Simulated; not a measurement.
# Structures of Sc4Nb3C: which is lowest?

Plane-wave DFT with scalar-relativistic PAW potentials, cutoff 420 eV, Γ-centred meshes chosen by cell and gap, Gaussian smearing with energies taken to zero width. Every cell was relaxed (cell and atoms) in a run of its own, within the symmetry of its start. Functional: PBE.

Relaxed structures (starts from databases or built by putting these elements on another compound's sites):
A. P4/mmm, 8 atoms in the computed cell, a = 3.761 Å, c = 11.737 Å; sites (symmetry × multiplicity) Sc 2mm. × 4, Nb 4/mmm × 1 + 4mm × 2, C 4/mmm × 1; start: built
B. P-43m, 8 atoms in the computed cell, a = 5.402 Å; sites (symmetry × multiplicity) Sc .3m × 4, Nb -42.m × 3, C -43m × 1; start: built

Rank them by energy. Could pressure change the order?

```csv
structure,group,E − E(lowest) (meV/atom),V (Å³/atom),gap on mesh (eV)
B,P-43m,0.0,19.70,0.00
A,P4/mmm,47,20.75,0.00
```

B is lowest, 47 meV/atom under A. The lowest is also the densest of these, so pressure wouldn't bring one of the others in at first order. Other structures may lie lower than all of these, and vibrations aren't counted.

Cost: of two timed runs behind this (PBE cell relaxation; inputs of 8 atoms), the shorter needed 2.3 min of wall time and the longer 4.3 min, on one thread of Arm Neoverse V2. Launch command: `dft run input.yaml --threads 1 --pin off --max-ram 2560MiB --backend cpu --events-out ev --progress --plain --runs-dir out`. The hosts were shared, and the program was a development build.
